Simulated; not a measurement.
A run on B2SbAs as one 8-atom ordering (Cm) on the zincblende lattice left the output below. The geometry is the r2SCAN minimum.

The cell:
```xyz
8
Lattice="5.8723 -1.7743 0.0018 5.8723 1.7743 0.0018 -1.0658 0.0000 6.0657" Properties=species:S:1:pos:R:3 pbc="T T T"
As    0.0108    0.0000    0.0483
Sb    5.3263    0.0000    2.9985
As    8.5200    0.0000    1.4928
Sb    2.1571    0.0000    4.5738
B     4.3608    0.0000    5.0495
B    10.5900    0.0000    1.7821
B     2.0603    0.0000    0.4685
B     7.5528    0.0000    3.3137
```

Abridged output:
```
scf.n_extra_bands = 6 over 36 filled bands (N_el = 72.0): the run solves 42 bands
Functional definition: PBE
Crystal: 8 atoms, lattice volume = 126.410 Å³
Basis set: ecut = 420 eV, 2459 PW (Γ)
Bands: 42, of which v1, the nominal top of the filled ones, is band 36 counted from 1 (35 counted from 0)
Symmetry: 2 space group operations
Space group: Cm (ITA 8)
k-points: 78 of 256 (time reversal used)
preconditioner: auto → Resta (q_TF=auto, 2.484 Å⁻¹)  ε∞=5.1  [insulator: Δε(μ)=0.817 eV  σ=0.020 eV  ℏωp=18.7 eV]
SCF 1 converged in 7 iterations: F = -23303.188603 eV  dr2 = 4.33e-8
Free energy (F): -23303.188603 eV
Fermi energy:    11.344186 eV
--- Per-component energies (eV) ---
  E_band       = -720.655698
  E_kinetic    = 812.408252
  E_local      = -6648.790484
  E_nonlocal   = -561.866997
  E_hartree    = 3365.935729
  E_xc         = -562.212024
  E_vxc        = -502.137935
  E_paw        = -13145.182747
  E_vpaw       = -552.146682
  E_ewald      = -6563.480335
--- Forces (eV/Å), atoms counted from 1 ---
  atom   1  As    -0.00190      0.00000    -0.02731
  atom   2  Sb    -0.00322      0.00000      0.02564
  atom   3  As      0.00252      0.00000    -0.03721
  atom   4  Sb    -0.00592      0.00000      0.03411
  atom   5  B       0.01578      0.00000      0.01050
  atom   6  B     -0.01297      0.00000    -0.01502
  atom   7  B       0.01333      0.00000      0.01297
  atom   8  B     -0.00764      0.00000    -0.00368
--- Stress (GPa, compression-positive) ---
        1.733178       0.000000       0.008446
        0.000000       1.566669       0.000000
        0.008446       0.000000       1.728351
  P = ⅓ Tr σ = 1.6761 GPa (16.761 kbar)
--- Band table (eV; the first three rows and the last of 78) ---
  k-point 0: bands = […, 7.7226, 9.0904, 9.3956, 10.7280, 10.7794, 10.9498, 12.4278, 12.7343, 13.3226, 13.9368, …]
  k-point 1: bands = […, 7.8688, 7.9747, 9.1881, 9.3224, 10.2889, 10.3176, 12.6070, 12.9224, 13.7305, 14.0158, …]
  k-point 2: bands = […, 7.7099, 8.2250, 9.0345, 9.1139, 9.3919, 9.5658, 12.7445, 12.9958, 13.6137, 13.8604, …]
  k-point 77: bands = […, 7.5702, 7.8413, 8.1249, 8.1580, 9.4290, 10.2153, 12.2851, 12.6684, 13.5642, 14.3799, …]
```

Question: Reconstruct the input, leaving the band path aside.

Answer:
```yaml
crystal:
  # lattice and atoms as above
kpoints:
  mp_grid: { grid: [8, 8, 4] }
hamiltonian:
  xc: pbe
scf:
  occupations: { method: fermi_dirac, width: 0.02 }
  n_extra_bands: 6
output:
  forces: true
  stress: true
  eigenvalues: true
```
A single point prints forces and stress when the output block asks for them. Keys that aren't typed take their defaults; thresholds and the kind of smearing can't be read off these lines.

Run as `dft run input.yaml --threads 4 --pin off --max-ram 6451MiB --backend cpu --events-out ev --progress --plain --runs-dir out`. It took 18 s on 4 threads of Arm Neoverse V2, with other jobs on the host; peak host memory 0.64 GiB.

Note: simulated data, non-magnetic, for a generated structure that need not be the stable one.

No spin-orbit coupling is included; it can move band edges with weight on the heavy atoms by tenths of an eV.
